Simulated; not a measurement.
This is a relaxation of cell and atoms with a PAW code on InSb (4H polytype); the level of theory is PBE. The starting cell was estimated from covalent radii.

```yaml
crystal:
  lattice:
    - [4.549029051, 0.0, 0.0]
    - [-2.2745145255, 3.9395747207, 0.0]
    - [0.0, 0.0, 14.8571288805]
  atoms:
    - { symbol: In, position: [0.0, 0.0, 0.0] }
    - { symbol: In, position: [0.3333333333, 0.6666666667, 0.25] }
    - { symbol: In, position: [0.0, 0.0, 0.5] }
    - { symbol: In, position: [0.6666666667, 0.3333333333, 0.75] }
    - { symbol: Sb, position: [0.0, 0.0, 0.1875] }
    - { symbol: Sb, position: [0.3333333333, 0.6666666667, 0.4375] }
    - { symbol: Sb, position: [0.0, 0.0, 0.6875] }
    - { symbol: Sb, position: [0.6666666667, 0.3333333333, 0.9375] }
kpoints:
  mp_grid: { grid: [6, 6, 2] }
hamiltonian:
  xc: pbe
scf:
  occupations: { method: fermi_dirac, width: 0.02 }
relax:
  f_tol: 0.005
  cell: {}
```

The trajectory has 6 recorded frames, each with fractional positions and then forces in eV/Å along x, y and z. The last, and any step after a large change of cell, is solved on a basis re-selected at its cell; pressure is positive in compression.

Step 1: energy 0.0 meV/atom from step 1, largest force component 0.051 eV/Å, pressure +4.29 GPa; a = 4.549 Å, b = 4.549 Å, c = 14.857 Å, α = 90.00°, β = 90.00°, γ = 120.00°
```
In 0.0000 0.0000 0.0000     0.000   0.000   0.037
In 0.3333 0.6667 0.2500     0.000   0.000  -0.039
In 0.0000 0.0000 0.5000     0.000   0.000   0.037
In 0.6667 0.3333 0.7500     0.000   0.000  -0.039
Sb 0.0000 0.0000 0.1875     0.000   0.000  -0.049
Sb 0.3333 0.6667 0.4375     0.000   0.000   0.051
Sb 0.0000 0.0000 0.6875     0.000   0.000  -0.049
Sb 0.6667 0.3333 0.9375     0.000   0.000   0.051
```

Step 2: energy -31.9 meV/atom from step 1, largest force component 0.061 eV/Å, pressure -1.39 GPa; a = 4.754 Å, b = 4.754 Å, c = 15.582 Å, α = 90.00°, β = 90.00°, γ = 120.00°
```
In 0.0000 0.0000 0.0007     0.000   0.000  -0.043
In 0.3333 0.6667 0.2496     0.000   0.000   0.029
In 0.0000 0.0000 0.5007     0.000   0.000  -0.043
In 0.6667 0.3333 0.7496     0.000   0.000   0.029
Sb 0.0000 0.0000 0.1866     0.000   0.000   0.061
Sb 0.3333 0.6667 0.4381     0.000   0.000  -0.048
Sb 0.0000 0.0000 0.6866     0.000   0.000   0.061
Sb 0.6667 0.3333 0.9381     0.000   0.000  -0.048
```

**Question.** How does the relaxation go on, and where does it end?

**Answer.**
Step 3: energy -39.2 meV/atom from step 1, largest force component 0.009 eV/Å, pressure -0.26 GPa; a = 4.700 Å, b = 4.700 Å, c = 15.394 Å, α = 90.00°, β = 90.00°, γ = 120.00°
```
In 0.0000 0.0000 0.0004     0.000   0.000  -0.006
In 0.3333 0.6667 0.2498     0.000   0.000   0.009
In 0.0000 0.0000 0.5004     0.000   0.000  -0.006
In 0.6667 0.3333 0.7498     0.000   0.000   0.009
Sb 0.0000 0.0000 0.1871     0.000   0.000  -0.001
Sb 0.3333 0.6667 0.4377     0.000   0.000  -0.003
Sb 0.0000 0.0000 0.6871     0.000   0.000  -0.001
Sb 0.6667 0.3333 0.9377     0.000   0.000  -0.003
```

Step 4: energy -39.5 meV/atom from step 1, largest force component 0.005 eV/Å, pressure -0.01 GPa; a = 4.689 Å, b = 4.689 Å, c = 15.361 Å, α = 90.00°, β = 90.00°, γ = 120.00°
```
In 0.0000 0.0000 0.0003     0.000   0.000   0.002
In 0.3333 0.6667 0.2499     0.000   0.000  -0.005
In 0.0000 0.0000 0.5003     0.000   0.000   0.002
In 0.6667 0.3333 0.7499     0.000   0.000  -0.005
Sb 0.0000 0.0000 0.1871     0.000   0.000   0.004
Sb 0.3333 0.6667 0.4377     0.000   0.000  -0.001
Sb 0.0000 0.0000 0.6871     0.000   0.000   0.004
Sb 0.6667 0.3333 0.9377     0.000   0.000  -0.001
```

Step 5: energy -39.5 meV/atom from step 1, largest force component 0.000 eV/Å, pressure 0.00 GPa; a = 4.689 Å, b = 4.689 Å, c = 15.357 Å, α = 90.00°, β = 90.00°, γ = 120.00°
```
In 0.0000 0.0000 0.0003     0.000   0.000   0.000
In 0.3333 0.6667 0.2499     0.000   0.000   0.000
In 0.0000 0.0000 0.5003     0.000   0.000   0.000
In 0.6667 0.3333 0.7499     0.000   0.000   0.000
Sb 0.0000 0.0000 0.1871     0.000   0.000   0.000
Sb 0.3333 0.6667 0.4377     0.000   0.000   0.000
Sb 0.0000 0.0000 0.6871     0.000   0.000   0.000
Sb 0.6667 0.3333 0.9377     0.000   0.000   0.000
```

Step 6: energy -40.0 meV/atom from step 1, largest force component 0.000 eV/Å, pressure -0.01 GPa; a = 4.689 Å, b = 4.689 Å, c = 15.357 Å, α = 90.00°, β = 90.00°, γ = 120.00°
```
In 0.0000 0.0000 0.0003     0.000   0.000   0.000
In 0.3333 0.6667 0.2499     0.000   0.000   0.000
In 0.0000 0.0000 0.5003     0.000   0.000   0.000
In 0.6667 0.3333 0.7499     0.000   0.000   0.000
Sb 0.0000 0.0000 0.1871     0.000   0.000   0.000
Sb 0.3333 0.6667 0.4377     0.000   0.000   0.000
Sb 0.0000 0.0000 0.6871     0.000   0.000   0.000
Sb 0.6667 0.3333 0.9377     0.000   0.000   0.000
```

The walk took 5 steps and changed the volume by +9.8 %. The last SCF, on a fresh basis, lies 40.0 meV an atom below the first. At the end: space group P6_3mc (No. 186), hexagonal; conventional cell a = 4.689 Å, c = 15.357 Å, 36.55 Å³ an atom. In is surrounded by 4 Sb at 2.87 Å; In is surrounded by 4 Sb at 2.87–2.88 Å; Sb is surrounded by 4 In at 2.87 Å; Sb is surrounded by 4 In at 2.87–2.88 Å.

Command: `dft run input.yaml --threads 2 --pin off --max-ram 20275MiB --backend cpu --events-out ev --progress --plain --runs-dir out`.

**Question.** What wall time did it need on 2 threads of AMD EPYC 7R13 Processor (Zen 3) (shared host), load about 2.5 per core, and how much host memory at the peak?

**Answer.** About 37 s, with a peak of 0.86 GiB.

The calculation is spin-unpolarised, and the structure need not be a phase that has been made.
